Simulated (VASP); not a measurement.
# CaO in VASP: work function with PBEsol

Aim: the work function of CaO with PBEsol.

Program: VASP 6.6.1. These are calculated values, not measurements. Logs are shortened: lines on timing, memory, paths and dates and some standing lists are left out, and cuts for length are marked.

## Step 1: The structure

The cell holds a slab with vacuum, 16 atoms: a = 3.376 Å, b = 4.775 Å, c = 25.817 Å, α = 90.00°, β = 90.00°, γ = 90.00°.

The cell was built by a generator and needn't be a form met in nature.

## Step 2: Work function, PBEsol

File INCAR:

```
PREC     = Accurate       # precision mode
ENCUT    = 520            # plane-wave cutoff, eV
EDIFF    = 1E-6           # SCF threshold, eV
ISMEAR   = 0              # smearing method
SIGMA    = 0.03           # smearing width, eV
LREAL    = False          # projectors in reciprocal space
LASPH    = True           # aspherical terms in the spheres
NELM     = 100            # most SCF steps
ALGO     = Normal         # electronic algorithm
ISIF     = 2              # what is computed and relaxed
LWAVE    = False          # write WAVECAR
LCHARG   = True           # write CHGCAR
LDIPOL   = True         
IDIPOL   = 3            
DIPOL    = 0.5 0.5 0.500
GGA      = PS             # functional
LVHAR    = True         
LVACPOTAV= True         
KPAR     = 4
```

File KPOINTS:

```
regular mesh
0
Gamma
  8 6 1
```

File POSCAR:

```
CaO                                     
1.0
    3.3763500100      0.0000000000      0.0000000000
    0.0000000000      4.7748800000      0.0000000000
    0.0000000000      0.0000000000     25.8172286400
  Ca              O             
     8     8
Direct
     0.0000000000000000    0.0000000000000000    0.2748053548429918
     0.5000000000000000    0.5000000000000000    0.3337635930059419
     0.0000000000000000    0.0000000000000000    0.4025557594704590
     0.5000000000000000    0.5000000000000000    0.4667615303396374
     0.0000000000000000    0.0000000000000000    0.5332384696603625
     0.5000000000000000    0.5000000000000000    0.5974442405295411
     0.0000000000000000    0.0000000000000000    0.6662364069940582
     0.5000000000000000    0.5000000000000000    0.7251946451570084
     0.0000000000000000    0.5000000000000000    0.2762262902397781
     0.5000000000000000    0.0000000000000000    0.3327573554027813
     0.0000000000000000    0.5000000000000000    0.4034643580335163
     0.5000000000000000    0.0000000000000000    0.4660078912208370
     0.0000000000000000    0.5000000000000000    0.5339921087791630
     0.5000000000000000    0.0000000000000000    0.5965356419664837
     0.0000000000000000    0.5000000000000000    0.6672426445972184
     0.5000000000000000    0.0000000000000000    0.7237737097602224
```

Potentials or basis: VASP PAW PBE potentials, release 64 (Ca_sv, O).

On the command line:

```sh
cat potpaw_PBE.64/Ca_sv/POTCAR potpaw_PBE.64/O/POTCAR > POTCAR
mpirun -np 4 vasp_std > vasp.out
```

OUTCAR:

```text
PREC = Accurate
   ENCUT = 520
   EDIFF = 1E-6
   ISMEAR = 0
   LREAL = False
   LASPH = True
   NELM = 100
   ISIF = 2
   GGA = PS

 ion  position               nearest neighbor table
   1  0.000  0.000  0.275-  10 2.26  10 2.26   9 2.39   9 2.39
   2  0.500  0.500  0.334-   9 2.25   9 2.25  10 2.39  10 2.39  11 2.47  11 2.47
   3  0.000  0.000  0.403-  12 2.35  12 2.35  11 2.39  11 2.39  10 2.47  10 2.47
   4  0.500  0.500  0.467-  11 2.35  11 2.35  12 2.39  12 2.39  13 2.42  13 2.42
   5  0.000  0.000  0.533-  14 2.35  14 2.35  13 2.39  13 2.39  12 2.42  12 2.42
   6  0.500  0.500  0.597-  13 2.35  13 2.35  14 2.39  14 2.39  15 2.47  15 2.47
   7  0.000  0.000  0.666-  16 2.25  16 2.25  15 2.39  15 2.39  14 2.47  14 2.47
   8  0.500  0.500  0.725-  15 2.26  15 2.26  16 2.39  16 2.39
   9  0.000  0.500  0.276-   2 2.25   2 2.25   1 2.39   1 2.39
  10  0.500  0.000  0.333-   1 2.26   1 2.26   2 2.39   2 2.39   3 2.47   3 2.47
  11  0.000  0.500  0.403-   4 2.35   4 2.35   3 2.39   3 2.39   2 2.47   2 2.47
  12  0.500  0.000  0.466-   3 2.35   3 2.35   4 2.39   4 2.39   5 2.42   5 2.42
  13  0.000  0.500  0.534-   6 2.35   6 2.35   5 2.39   5 2.39   4 2.42   4 2.42
  14  0.500  0.000  0.597-   5 2.35   5 2.35   6 2.39   6 2.39   7 2.47   7 2.47
  15  0.000  0.500  0.667-   8 2.26   8 2.26   7 2.39   7 2.39   6 2.47   6 2.47
  16  0.500  0.000  0.724-   7 2.25   7 2.25   8 2.39   8 2.39

  LATTYP: Found a simple orthorhombic cell.
 ALAT       =     3.3763500100
 B/A-ratio  =     1.4142135696
 C/A-ratio  =     7.6464906078

  Lattice vectors:

 A1 = (   3.3763500100,   0.0000000000,   0.0000000000)
 A2 = (   0.0000000000,   4.7748800000,   0.0000000000)
 A3 = (   0.0000000000,   0.0000000000,  25.8172286400)

Analysis of symmetry for initial positions (statically):
=====================================================================
 Subroutine PRICEL returns:
 Original cell was already a primitive cell.

 Routine SETGRP: Setting up the symmetry group for a
 simple orthorhombic supercell.

 Subroutine GETGRP returns: Found  8 space group operations
 (whereof  4 operations were pure point group operations)
 out of a pool of  8 trial point group operations.

The static configuration has the point symmetry C_2v.
 The point group associated with its full space group is D_2h.

Analysis of symmetry for dynamics (positions and initial velocities):
=====================================================================
 Subroutine PRICEL returns:
 Original cell was already a primitive cell.

 Routine SETGRP: Setting up the symmetry group for a
 simple orthorhombic supercell.

 Subroutine GETGRP returns: Found  8 space group operations
 (whereof  4 operations were pure point group operations)
 out of a pool of  8 trial point group operations.

The dynamic configuration has the point symmetry C_2v.
 The point group associated with its full space group is D_2h.

 Subroutine INISYM returns: Found  8 space group operations
 (whereof  4 operations are pure point group operations),
 and found     1 'primitive' translations

----------------------------------------------------------------------------------------

                                     Primitive cell

  volume of cell :     416.2167

  direct lattice vectors                    reciprocal lattice vectors
     3.376350010  0.000000000  0.000000000     0.296177824  0.000000000  0.000000000
     0.000000000  4.774880000  0.000000000     0.000000000  0.209429347  0.000000000
     0.000000000  0.000000000 25.817228640     0.000000000  0.000000000  0.038733824

  length of vectors
     3.376350010  4.774880000 25.817228640     0.296177824  0.209429347  0.038733824

  position of ions in fractional coordinates (direct lattice)
     0.000000000  0.000000000  0.274805355
     0.500000000  0.500000000  0.333763593
     0.000000000  0.000000000  0.402555759
     0.500000000  0.500000000  0.466761530
     0.000000000  0.000000000  0.533238470
     0.500000000  0.500000000  0.597444241
[... 8 lines left out ...]
     0.000000000  0.500000000  0.667242645
     0.500000000  0.000000000  0.723773710

  ion indices of the primitive-cell ions
   primitive index   ion index
                 1           1
                 2           2
                 3           3
                 4           4
                 5           5
                 6           6
[... 8 lines left out ...]
                15          15
                16          16

----------------------------------------------------------------------------------------

 KPOINTS: regular mesh

Automatic generation of k-mesh.
 Grid dimensions read from file:
 generate k-points for:    8    6    1

 Generating k-lattice:

  Cartesian coordinates                     Fractional coordinates (reciprocal lattice)
     0.037022228  0.000000000  0.000000000     0.125000000  0.000000000  0.000000000
     0.000000000  0.034904891  0.000000000     0.000000000  0.166666667  0.000000000
     0.000000000  0.000000000  0.038733824     0.000000000  0.000000000  1.000000000

  Length of vectors
     0.037022228  0.034904891  0.038733824

  Shift w.r.t. Gamma in fractional coordinates (k-lattice)
     0.000000000  0.000000000  0.000000000

 Subroutine IBZKPT returns following result:
 ===========================================

 Found     20 irreducible k-points:

 Following reciprocal coordinates:
            Coordinates               Weight
  0.000000  0.000000  0.000000      1.000000
  0.125000  0.000000  0.000000      2.000000
  0.250000  0.000000  0.000000      2.000000
  0.375000  0.000000  0.000000      2.000000
  0.500000  0.000000  0.000000      1.000000
  0.000000  0.166667  0.000000      2.000000
[... 12 lines left out ...]
  0.375000  0.500000  0.000000      2.000000
  0.500000  0.500000  0.000000      1.000000
   k-points           NKPTS =     20   k-points in BZ     NKDIM =     20   number of bands    NBANDS=     76
   number of dos      NEDOS =    301   number of ions     NIONS =     16
   total plane-waves  NPLWV = 193536
   dimension x,y,z NGX =    28 NGY =   36 NGZ =  192
   dimension x,y,z NGXF=    56 NGYF=   72 NGZF=  384
   ions per type =               8   8
   NGX,Y,Z   is equivalent  to a cutoff of  13.79, 12.53, 12.36 a.u.
   NGXF,Y,Z  is equivalent  to a cutoff of  27.57, 25.07, 24.73 a.u.
 SYSTEM =  unknown system
   PREC   = accura    normal or accurate (medium, high low for compatibility)
   ISTART =      0    job   : 0-new  1-cont  2-samecut
   ICHARG =      2    charge: 1-file 2-atom 10-const
   ISPIN  =      1    spin polarized calculation?
   LNONCOLLINEAR =      F non collinear calculations
   LSORBIT =      F    spin-orbit coupling
   LASPH  =      T    aspherical Exc in radial PAW
   ENCUT  =  520.0 eV  38.22 Ry    6.18 a.u.   6.28  8.88 48.00*2*pi/ulx,y,z
   NELM   =    100;   NELMIN=  2; NELMDL= -5     # of ELM steps
   EDIFF  = 0.1E-05   stopping-criterion for ELM
   LREAL  =      F    real-space projection
   EDIFFG = 0.1E-04   stopping-criterion for IOM
   NSW    =      0    number of steps for IOM
   IBRION =     -1    ionic relax: 0-MD 1-quasi-New 2-CG
   NFREE  =      0    steps in history (QN), initial steepest desc. (CG)
   ISIF   =      2    stress and relaxation
   ISYM   =      2    0-nonsym 1-usesym 2-fastsym
   POTIM  = 0.5000    time-step for ionic-motion
   TEBEG  =    0.0;   TEEND  =   0.0 temperature during run
   PSTRESS=    0.0 pullay stress
   NELECT =     128.0000    total number of electrons
   NUPDOWN=      -1.0000    fix difference up-down
   EMIN   =  10.00;   EMAX   =-10.00  energy-range for DOS
   EFERMI =   0.00;   METHOD = LEGACY
   ISMEAR =     0;   SIGMA  =   0.03  broadening in eV -4-tet -1-fermi 0-gaus
   EFERMI_NEDOS =   21; number of points for ismear=-14 and -15
   IALGO  =     38    algorithm
   IMIX   =      4    mixing-type and parameters
     AMIX     =   0.40;   BMIX     =  1.00
     AMIX_MAG =   1.60;   BMIX_MAG =  1.00
  volume/ion in A,a.u.               =      26.01       175.55
  Fermi-wavevector in a.u.,A,eV,Ry     =   1.105024  2.088192 16.613770  1.221078
  Thomas-Fermi vector in A             =   2.241505
   LORBIT       =      0    0 simple, 1 ext, 2 COOP (PROOUT), +10 PAW based schemes
   GGA     = PS    functional components
   LHFCALC =     F    Hartree Fock is set to
   AEXX    =    0.0000 exact exchange contribution
   IVDW    =     0    specifies the selected vdW correction
   LEPSILON=     F    determine dielectric tensor
   LRPA    =     F    only Hartree local field effects (RPA)
 non-spin polarized calculation
 Gauss-broadening in eV      SIGMA  =   0.03
  energy-cutoff  :      520.00
  volume of cell :      416.22
 maximum number of plane-waves:     11256
 NGX is ok and might be reduce to    28
   NGX = 13   NGY = 17   NGZ = 97

 dipolmoment           0.000000      0.000000     -0.000000 electrons x Angstroem

 number of electron     127.9999970 magnetization

 dipolmoment           0.000000      0.000000      0.000000 electrons x Angstroem

 Free energy of the ion-electron system (eV)
  ---------------------------------------------------
  ext. energy  EPLUGINS =         0.00000000
  ---------------------------------------------------
  free energy    TOTEN  =      -104.08871160 eV

  energy without entropy =     -104.08871160  energy(sigma->0) =     -104.08871160

 E-fermi :  -0.1242     XC(G=0):  -6.2202

 val. band max:       -0.2512353515   @ k =   0.0000   0.0000   0.0000
 cond. band min:       2.1120986426   @ k =   0.0000   0.0000   0.0000
 fundamental gap:      2.3633339941
 Fermi energy:        -0.1241889293

 k-point     1 :       0.0000    0.0000    0.0000
  band No.  band energies     occupation
      1     -39.0852      2.00000
      2     -39.0852      2.00000
      3     -38.2531      2.00000
      4     -38.2460      2.00000
      5     -37.9947      2.00000
      6     -37.9297      2.00000
[... 68 lines left out ...]
     75       5.2772      0.00000
     76       5.2928      0.00000
[... 1499 lines left out ...]
     75       5.8568      0.00000
     76       5.8573      0.00000

------------------------ aborting loop because EDIFF is reached ----------------------------------------

  FORCE on cell =-STRESS in cart. coord.  units (eV):
  Direction    XX          YY          ZZ          XY          YZ          ZX
  --------------------------------------------------------------------------------------
  -------------------------------------------------------------------------------------
  Total        4.9882510     -8.0029544     -0.3921873      0.0000000      0.0000000      0.0000000
  in kB       19.2016847    -30.8064305     -1.5096789      0.0000000      0.0000000      0.0000000
  external PRESSURE =      -4.3714749 kB  Pullay stress =       0.0000000 kB

 VOLUME and BASIS-vectors are now :
 -----------------------------------------------------------------------------
  energy-cutoff  :      520.00
  volume of cell :      416.22
      direct lattice vectors                 reciprocal lattice vectors
     3.376350010  0.000000000  0.000000000     0.296177824  0.000000000  0.000000000
     0.000000000  4.774880000  0.000000000     0.000000000  0.209429347  0.000000000
     0.000000000  0.000000000 25.817228640     0.000000000  0.000000000  0.038733824

 POSITION                                       TOTAL-FORCE (eV/Angst)
 -----------------------------------------------------------------------------------
      0.00000      0.00000      7.09471         0.000000      0.000000      0.001081
      1.68818      2.38744      8.61685         0.000000      0.000000     -0.001569
      0.00000      0.00000     10.39287         0.000000      0.000000      0.003490
      1.68818      2.38744     12.05049         0.000000      0.000000      0.007885
      0.00000      0.00000     13.76674         0.000000      0.000000     -0.007885
      1.68818      2.38744     15.42435         0.000000      0.000000     -0.003490
[... 8 lines left out ...]
      0.00000      2.38744     17.22636         0.000000      0.000000     -0.005266
      1.68818      0.00000     18.68583         0.000000      0.000000     -0.004140
 -----------------------------------------------------------------------------------
    total drift:                                0.000000      0.000000      0.000000

  FREE ENERGIE OF THE ION-ELECTRON SYSTEM (eV)
  ---------------------------------------------------
  free  energy   TOTEN  =      -104.0887115960 eV

  energy  without entropy=     -104.0887115960  energy(sigma->0) =     -104.08871160

 vacuum level on the upper side and lower side of the slab         3.417         3.417
```

Wall time 3.3 min (4 MPI ranks of Intel Xeon 6975P-C (Granite Rapids), shared host); peak memory 0.73 GiB.

What came out:

```
Free energy                            : -104.0887 eV
Largest force                          : 0.008 eV/Å
Band gap on the k mesh                 : 2.36 eV, direct
Ionisation potential of the upper face : 3.67 eV
```

Forces on the atoms (eV/Å):
```
Ca   0.000  0.000  0.001
Ca   0.000  0.000 -0.002
Ca   0.000  0.000  0.003
Ca   0.000  0.000  0.008
Ca   0.000  0.000 -0.008
Ca   0.000  0.000 -0.003
Ca   0.000  0.000  0.002
Ca   0.000  0.000 -0.001
O    0.000  0.000  0.004
O    0.000  0.000  0.005
O    0.000  0.000  0.003
O    0.000  0.000 -0.001
O    0.000  0.000  0.001
O    0.000  0.000 -0.003
O    0.000  0.000 -0.005
O    0.000  0.000 -0.004
```

Caveat: the PAW data sets were made with another functional, which shifts forces and pressure a little. A hybrid or GW would open this gap; PBEsol tends to underestimate it.
